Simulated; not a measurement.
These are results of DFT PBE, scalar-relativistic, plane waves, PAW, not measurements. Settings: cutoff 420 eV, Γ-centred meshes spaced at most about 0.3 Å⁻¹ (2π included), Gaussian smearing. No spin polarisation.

These are static total energies at zero pressure.

**Question.** Order these relaxed structures of Sc2AlN3 by energy, lowest first, with the energy over the lowest of them.
A.

```
CELL_PARAMETERS angstrom
-1.56241 1.56241 6.53337
1.56241 -1.56241 6.53337
1.56241 1.56241 -6.53337
ATOMIC_POSITIONS crystal
Sc 0.66242 0.66242 0.00000
Sc 0.33758 0.33758 0.00000
Al 0.00000 0.00000 0.00000
N 0.84078 0.84078 0.00000
N 0.50000 0.50000 0.00000
N 0.15922 0.15922 0.00000
```

B.

```
CELL_PARAMETERS angstrom
3.43925 0.00000 0.00000
-1.71963 2.97848 0.00000
0.00000 0.00000 15.33621
ATOMIC_POSITIONS crystal
Sc 0.33333 0.66667 0.33319
Sc 0.33333 0.66667 0.65657
Sc 0.66667 0.33333 0.15657
Sc 0.66667 0.33333 0.83319
Al 0.33333 0.66667 0.00115
Al 0.66667 0.33333 0.50115
N 0.33333 0.66667 0.12427
N 0.33333 0.66667 0.47374
N 0.33333 0.66667 0.79609
N 0.66667 0.33333 0.29609
N 0.66667 0.33333 0.62426
N 0.66667 0.33333 0.97374
```

C.

```
CELL_PARAMETERS angstrom
3.10213 0.00000 0.00000
-1.55107 2.68652 0.00000
0.00000 0.00000 7.54431
ATOMIC_POSITIONS crystal
Sc 0.33333 0.66667 0.32492
Sc 0.66667 0.33333 0.67508
Al 0.00000 0.00000 0.00000
N 0.33333 0.66667 0.84959
N 0.66667 0.33333 0.15041
N 0.00000 0.00000 0.50000
```

**Answer.** C (0 meV/atom), A (47 meV/atom), B (104 meV/atom). Forms: C P-3m1; A I4/mmm; B P6_3mc. Counting N atoms around Al and Sc (those within 1.25 times the shortest such distance or 1.15 times the sum of covalent radii): C has Sc 6, Al 6; A has Sc 6, Al 6; B has Sc 4, Al 4. All come from invented guesses. Shaken at random and relaxed again, A came back. Shaken at random and relaxed again, C came back.

Cells without such a test can be saddle points. Some structure types and database cells were kept out of the candidates from the start, so a known form may be missing.
